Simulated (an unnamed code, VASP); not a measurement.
Two plane-wave programs on ZnF2

```
CELL_PARAMETERS angstrom
3.15929 0.00000 0.00000
-1.57965 2.73603 0.00000
0.00000 0.00000 32.00000
ATOMIC_POSITIONS crystal
Zn 0.00000 0.00000 0.50000
F 0.33333 0.66667 0.53081
F 0.66667 0.33333 0.46919
```

The cell was built by a generator and needn't be a form met in nature.

Alike in both runs: functional PBE; dispersion D3(BJ); k mesh 9 × 9 × 1; occupations gaussian, width 0.02 eV; no spin polarisation.

The unnamed code relaxed the structure, and its values are those at the end. VASP's run is a single point on that final structure, the one shown.

```csv
,VASP,unnamed code
version,VASP 6.6.1,unnamed code
potentials or method,"VASP PAW PBE potentials, release 64 (Zn, F)","scalar-relativistic, plane waves, PAW"
plane-wave cutoff (eV),520,420
valence electrons in the cell,26,26
```

The unnamed code gave:

- gap on the k mesh at the Fermi level (eV): 4.56
- least direct gap on the mesh (eV): 4.56
- rms of the force components (eV/Å): 0.000

Q: Which values does VASP return?

A: gap on the k mesh at the Fermi level (eV): 4.50; least direct gap on the mesh (eV): 4.50; rms of the force components (eV/Å): 0.024.

With one functional, cell and mesh, what is left measures potentials, basis and numerics.

As with any semilocal functional, this PBE gap is likely too small.
